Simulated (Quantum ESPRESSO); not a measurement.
LiTi:

```xyz
2
Lattice="2.2356 -1.3268 0.0000 2.2356 1.3268 0.0000 -0.9942 0.0000 4.4879" Properties=species:S:1:pos:R:3 pbc="T T T"
Li    1.2229    0.0000    1.1025
Ti    2.2540    0.0000    3.3855
```

The cell was built by a generator and needn't be a form met in nature.

Base run:

* Program: Quantum ESPRESSO 7.5
* Functional: PBE
* Potentials or basis: SSSP 1.3 efficiency PBE
* Cutoff: 748 eV
* Density cutoff: 5987 eV
* k mesh: 12 × 12 × 6
* Occupations: fermi-dirac, width 0.05 eV
* Spin: no spin polarisation

Its results: band gap on the k mesh none (metal or under the smearing width); pressure 18.9 GPa; largest force 0.252 eV/Å.

Problem. The run is repeated on the same cell with these changes: potentials or basis from SSSP 1.3 efficiency PBE to PseudoDojo 0.5 SR PBE standard; cutoff from 748 eV to 1143 eV; density cutoff from 5987 eV to 4572 eV; occupations from fermi-dirac, width 0.05 eV to fermi-dirac, width 0.136 eV. What comes out?

Solution. Band gap on the k mesh none (metal or under the smearing width); pressure 19.3 GPa; largest force 0.252 eV/Å.

Caveats: so large a pressure means that the cell lies far from this level's equilibrium, or that cutoff or potentials fall short.

Not every run made on this cell is shown here.

Of two timed runs behind this (PBE single point; inputs of 2 atoms), the shorter needed 25 s of wall time and the longer 58 s, on one thread of AMD EPYC 9R45 (Zen 5). The hosts were shared with other jobs, which can slow a run.
